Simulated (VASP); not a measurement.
# MgTe (P6_3/mmc) in VASP: further runs, part 2 of 2

VASP 6.6.1.

**3. Single point, r2SCAN (epitaxial_xy strain -5.5%)**

File POSCAR:

```
MgTe
1.0
    3.9799262913      0.0000000000      0.0000000000
   -1.9899631456      3.4467172734      0.0000000000
    0.0000000000      0.0000000000      7.0696351960
Mg Te
2 2
Direct
    0.0000000000      0.0000000000      0.0000000000
    0.0000000000      0.0000000000      0.5000000000
    0.3333333333      0.6666666667      0.2500000000
    0.6666666667      0.3333333333      0.7500000000
```

File INCAR.step1:

```
PREC = Accurate
ENCUT = 520
ISMEAR = 0
SIGMA = 0.01
LREAL = False
LASPH = True
NELM = 100
NBANDS = 16
GGA = PE
ALGO = Normal
EDIFF = 1E-4
LWAVE = True
LCHARG = False
```

File INCAR.step2:

```
PREC = Accurate
ENCUT = 520
EDIFF = 1E-6
ISMEAR = 0
SIGMA = 0.01
LREAL = False
LASPH = True
NELM = 100
ALGO = Normal
ISIF = 2
LWAVE = False
LCHARG = False
METAGGA = R2SCAN
LMIXTAU = True
NBANDS = 16
ISTART = 1
```

File KPOINTS:

```
regular mesh
0
Gamma
  12 12 4
```

Potentials or basis: VASP PAW PBE potentials, release 64 (Mg, Te).

The run is started by

```
$ cat potpaw_PBE.64/Mg/POTCAR potpaw_PBE.64/Te/POTCAR > POTCAR
$ cp INCAR.step1 INCAR
$ mpirun -np 1 vasp_std > vasp.out
$ cp INCAR.step2 INCAR
$ mpirun -np 1 vasp_std > vasp.out
```

OUTCAR:

```text
PREC = Accurate
   ENCUT = 520
   EDIFF = 1E-6
   ISMEAR = 0
   LREAL = False
   LASPH = True
   NELM = 100
   ISIF = 2
   METAGGA = R2SCAN
   ISTART = 1

 ion  position               nearest neighbor table
   1  0.000  0.000  0.000-   3 2.90   4 2.90   3 2.90   4 2.90   4 2.90   3 2.90   2 3.53   2 3.53

   2  0.000  0.000  0.500-   3 2.90   4 2.90   3 2.90   4 2.90   4 2.90   3 2.90   1 3.53   1 3.53

   3  0.333  0.667  0.250-   1 2.90   2 2.90   1 2.90   2 2.90   1 2.90   2 2.90
   4  0.667  0.333  0.750-   1 2.90   2 2.90   1 2.90   2 2.90   1 2.90   2 2.90

  LATTYP: Found a hexagonal cell.
 ALAT       =     3.9799262913
 C/A-ratio  =     1.7763231474

  Lattice vectors:

 A1 = (   3.9799262913,   0.0000000000,   0.0000000000)
 A2 = (  -1.9899631456,   3.4467172734,   0.0000000000)
 A3 = (   0.0000000000,   0.0000000000,   7.0696351960)

Analysis of symmetry for initial positions (statically):
=====================================================================
 Subroutine PRICEL returns:
 Original cell was already a primitive cell.

 Routine SETGRP: Setting up the symmetry group for a
 hexagonal supercell.

 Subroutine GETGRP returns: Found 24 space group operations
 (whereof 12 operations were pure point group operations)
 out of a pool of 24 trial point group operations.

The static configuration has the point symmetry D_3d.
 The point group associated with its full space group is D_6h.

Analysis of symmetry for dynamics (positions and initial velocities):
=====================================================================
 Subroutine PRICEL returns:
 Original cell was already a primitive cell.

 Routine SETGRP: Setting up the symmetry group for a
 hexagonal supercell.

 Subroutine GETGRP returns: Found 24 space group operations
 (whereof 12 operations were pure point group operations)
 out of a pool of 24 trial point group operations.

The dynamic configuration has the point symmetry D_3d.
 The point group associated with its full space group is D_6h.

 Subroutine INISYM returns: Found 24 space group operations
 (whereof 12 operations are pure point group operations),
 and found     1 'primitive' translations

----------------------------------------------------------------------------------------

                                     Primitive cell

  volume of cell :      96.9790

  direct lattice vectors                    reciprocal lattice vectors
     3.979926291  0.000000000  0.000000000     0.251260935  0.145065568  0.000000000
    -1.989963146  3.446717273  0.000000000     0.000000000  0.290131137  0.000000000
     0.000000000  0.000000000  7.069635196     0.000000000  0.000000000  0.141450014

  length of vectors
     3.979926291  3.979926291  7.069635196     0.290131137  0.290131137  0.141450014

  position of ions in fractional coordinates (direct lattice)
     0.000000000  0.000000000  0.000000000
     0.000000000  0.000000000  0.500000000
     0.333333333  0.666666667  0.250000000
     0.666666667  0.333333333  0.750000000

  ion indices of the primitive-cell ions
   primitive index   ion index
                 1           1
[... 28 lines left out ...]
 Found     57 irreducible k-points:

 Following reciprocal coordinates:
            Coordinates               Weight
  0.000000  0.000000  0.000000      1.000000
  0.083333 -0.000000  0.000000      6.000000
  0.166667  0.000000  0.000000      6.000000
  0.250000  0.000000  0.000000      6.000000
  0.333333  0.000000  0.000000      6.000000
  0.416667  0.000000  0.000000      6.000000
[... 16 lines left out ...]
  0.250000  0.000000  0.250000     12.000000
  0.333333  0.000000  0.250000     12.000000
 [... further k-points ...]
   k-points           NKPTS =     57   k-points in BZ     NKDIM =     57   number of bands    NBANDS=     16
   number of dos      NEDOS =    301   number of ions     NIONS =      4
   total plane-waves  NPLWV =  48600
   dimension x,y,z NGX =    30 NGY =   30 NGZ =   54
   dimension x,y,z NGXF=    60 NGYF=   60 NGZF=  108
   ions per type =               2   2
   NGX,Y,Z   is equivalent  to a cutoff of  12.53, 12.53, 12.70 a.u.
   NGXF,Y,Z  is equivalent  to a cutoff of  25.06, 25.06, 25.40 a.u.
 SYSTEM =  unknown system
   PREC   = accura    normal or accurate (medium, high low for compatibility)
   ISTART =      1    job   : 0-new  1-cont  2-samecut
   ICHARG =      0    charge: 1-file 2-atom 10-const
   ISPIN  =      1    spin polarized calculation?
   LNONCOLLINEAR =      F non collinear calculations
   LSORBIT =      F    spin-orbit coupling
   LASPH  =      T    aspherical Exc in radial PAW
   ENCUT  =  520.0 eV  38.22 Ry    6.18 a.u.   7.40  7.40 13.14*2*pi/ulx,y,z
   NELM   =    100;   NELMIN=  2; NELMDL=  0     # of ELM steps
   EDIFF  = 0.1E-05   stopping-criterion for ELM
   LREAL  =      F    real-space projection
   EDIFFG = 0.1E-04   stopping-criterion for IOM
   NSW    =      0    number of steps for IOM
   IBRION =     -1    ionic relax: 0-MD 1-quasi-New 2-CG
   NFREE  =      0    steps in history (QN), initial steepest desc. (CG)
   ISIF   =      2    stress and relaxation
   ISYM   =      2    0-nonsym 1-usesym 2-fastsym
   POTIM  = 0.5000    time-step for ionic-motion
   TEBEG  =    0.0;   TEEND  =   0.0 temperature during run
   PSTRESS=    0.0 pullay stress
   NELECT =      16.0000    total number of electrons
   NUPDOWN=      -1.0000    fix difference up-down
   EMIN   =  10.00;   EMAX   =-10.00  energy-range for DOS
   EFERMI =   0.00;   METHOD = LEGACY
   ISMEAR =     0;   SIGMA  =   0.01  broadening in eV -4-tet -1-fermi 0-gaus
   EFERMI_NEDOS =   21; number of points for ismear=-14 and -15
   IALGO  =     38    algorithm
   IMIX   =      4    mixing-type and parameters
     AMIX     =   0.40;   BMIX     =  1.00
     AMIX_MAG =   1.60;   BMIX_MAG =  1.00
  volume/ion in A,a.u.               =      24.24       163.61
  Fermi-wavevector in a.u.,A,eV,Ry     =   0.897888  1.696763 10.969061  0.806203
  Thomas-Fermi vector in A             =   2.020529
   LORBIT       =      0    0 simple, 1 ext, 2 COOP (PROOUT), +10 PAW based schemes
   METAGGA = R2SCAN    functional components
   LHFCALC =     F    Hartree Fock is set to
   AEXX    =    0.0000 exact exchange contribution
   IVDW    =     0    specifies the selected vdW correction
   LEPSILON=     F    determine dielectric tensor
   LRPA    =     F    only Hartree local field effects (RPA)
 non-spin polarized calculation
 Gauss-broadening in eV      SIGMA  =   0.01
  energy-cutoff  :      520.00
  volume of cell :       96.98
 maximum number of plane-waves:      2642
 NGX is ok and might be reduce to    30
   NGX = 15   NGY = 15   NGZ = 27

 number of electron      16.0000001 magnetization

 Free energy of the ion-electron system (eV)
  ---------------------------------------------------
  ext. energy  EPLUGINS =         0.00000000
  ---------------------------------------------------
  free energy    TOTEN  =       -62.88585264 eV

  energy without entropy =      -62.88585264  energy(sigma->0) =      -62.88585264

 E-fermi :   5.5592     XC(G=0):  -9.7807

 val. band max:        5.5093665559   @ k =   0.0000   0.0000   0.0000
 cond. band min:       6.4736887253   @ k =   0.3333   0.3333   0.0000
 fundamental gap:      0.9643221694
 Fermi energy:         5.5591544199

 k-point     1 :       0.0000    0.0000    0.0000
  band No.  band energies     occupation
      1      -7.0994      2.00000
      2      -5.9387      2.00000
      3      -0.4107      2.00000
      4       4.5662      2.00000
      5       5.0417      2.00000
      6       5.0417      2.00000
[... 433 lines left out ...]
      3       0.7517      2.00000
      4       1.4507      2.00000
      5       1.9451      2.00000
      6       3.8596      2.00000
[... 8 lines left out ...]
     15      14.1808      0.00000
     16      14.2320      0.00000

 [... further k-points ...]

------------------------ aborting loop because EDIFF is reached ----------------------------------------

  FORCE on cell =-STRESS in cart. coord.  units (eV):
  Direction    XX          YY          ZZ          XY          YZ          ZX
  --------------------------------------------------------------------------------------
  -------------------------------------------------------------------------------------
  Total        4.3277100      4.3277100     -0.0855201      0.0000000      0.0000000      0.0000000
  in kB       71.4975301     71.4975301     -1.4128669      0.0000000      0.0000000      0.0000000
  external PRESSURE =      47.1940645 kB  Pullay stress =       0.0000000 kB

 VOLUME and BASIS-vectors are now :
 -----------------------------------------------------------------------------
  energy-cutoff  :      520.00
  volume of cell :       96.98
      direct lattice vectors                 reciprocal lattice vectors
     3.979926291  0.000000000  0.000000000     0.251260935  0.145065568  0.000000000
    -1.989963146  3.446717273  0.000000000     0.000000000  0.290131137  0.000000000
     0.000000000  0.000000000  7.069635196     0.000000000  0.000000000  0.141450014

 POSITION                                       TOTAL-FORCE (eV/Angst)
 -----------------------------------------------------------------------------------
      0.00000      0.00000      0.00000         0.000000      0.000000     -0.000000
      0.00000      0.00000      3.53482         0.000000      0.000000     -0.000000
     -0.00000      2.29781      1.76741        -0.000000      0.000000      0.000000
      1.98996      1.14891      5.30223         0.000000      0.000000     -0.000000
 -----------------------------------------------------------------------------------
    total drift:                               -0.000000      0.000000     -0.000000

  FREE ENERGIE OF THE ION-ELECTRON SYSTEM (eV)
  ---------------------------------------------------
  free  energy   TOTEN  =       -62.8858526410 eV

  energy  without entropy=      -62.8858526410  energy(sigma->0) =      -62.88585264
```

Run time: 3.2 min. Hardware: 1 thread of Intel Xeon 6975P-C (Granite Rapids), shared host; peak memory 0.27 GiB.

What came out:

| Property | Result |
| --- | --- |
| Free energy | -62.8859 eV |
| Pressure | 4.7 GPa |
| Band gap on the k mesh | 0.96 eV, indirect (least direct gap 2.81 eV) |

Caveat: the PAW data sets were made with another functional, which shifts forces and pressure a little; spin-orbit coupling is left out, which moves the levels of the heavy elements. A k mesh can miss the band edges.

**4. Single point, PBE (hydrostatic strain +0.6%)**

File INCAR:

```
PREC = Accurate
ENCUT = 520
EDIFF = 1E-6
ISMEAR = -1
SIGMA = 0.02
LREAL = F
LASPH = T
NELM = 100
ALGO = Normal
ISIF = 2
LWAVE = F
LCHARG = T
GGA = PE
LELF = T
LVHAR = T
NBANDS = 16
```

KPOINTS is that of step 3.

File POSCAR:

```
MgTe
1.0
    4.2333818744      0.0000000000      0.0000000000
   -2.1166909372      3.6662162472      0.0000000000
    0.0000000000      0.0000000000      6.8988145496
Mg Te
2 2
Direct
    0.0000000000      0.0000000000      0.0000000000
    0.0000000000      0.0000000000      0.5000000000
    0.3333333333      0.6666666667      0.2500000000
    0.6666666667      0.3333333333      0.7500000000
```

The run is started by

```
$ cat potpaw_PBE.64/Mg/POTCAR potpaw_PBE.64/Te/POTCAR > POTCAR
$ mpirun -np 1 vasp_std > vasp.out
```

Run time: 36 s. Hardware: 1 thread of Intel Xeon 6975P-C (Granite Rapids), shared host; peak memory 0.28 GiB.

Results (log left out):

```yaml
Free_energy: -12.6195 eV
Pressure: -0.2 GPa
Band_gap_on_the_k_mesh: 0.83 eV, indirect (least direct gap 1.78 eV)
```

Stress tensor (GPa, compression positive):
```
-0.14  0.00  0.00
 0.00 -0.14  0.00
 0.00  0.00 -0.31
```

Levels at points of the mesh, in eV from the valence-band top:
| k point | band 4 | band 5 | band 6 | band 7 | band 8 | band 9 | band 10 | band 11 | band 12 | band 13 |
| --- | --- | --- | --- | --- | --- | --- | --- | --- | --- | --- |
| (0.00, 0.00, 0.00) | -0.55 | -0.55 | -0.14 | -0.14 | 0.00 | 1.78 | 2.96 | 5.14 | 5.32 | 5.32 |
| (0.50, 0.00, 0.00) | -3.47 | -2.82 | -1.86 | -1.83 | -0.55 | 2.32 | 2.38 | 3.28 | 4.42 | 6.52 |
| (0.00, 0.00, 0.50) | -2.93 | -0.33 | -0.33 | -0.33 | -0.33 | 2.93 | 2.93 | 5.00 | 5.00 | 5.00 |
| (0.50, 0.00, 0.50) | -4.47 | -1.45 | -1.45 | -1.30 | -1.30 | 2.09 | 2.09 | 3.67 | 3.67 | 6.46 |

Caveat: spin-orbit coupling is left out, which moves the levels of the heavy elements. A k mesh can miss the band edges.

**5. Overview**

| level | cell | smearing | gap on the mesh (eV) | pressure (GPa) |
| --- | --- | --- | --- | --- |
| r2SCAN | hydrostatic strain +0.6% | gaussian 0.01 eV | 1.36 | -1.0 |
| r2SCAN | epitaxial_xy strain -5.5% | gaussian 0.01 eV | 0.96 | 4.7 |
| PBE | hydrostatic strain +0.6% | fermi-dirac 0.02 eV | 0.83 | -0.2 |

Alike in all rows: task single point; potentials or basis VASP PAW PBE potentials, release 64 (Mg, Te); no spin polarisation; k mesh 12 × 12 × 4; cutoff (eV) 520.

Caveats: spin-orbit coupling is left out, which moves the levels of the heavy elements; the PAW data sets were made with another functional, which shifts forces and pressure a little (some runs).

Total energies depend on the potentials used, so only differences within one code and one set of settings carry meaning.
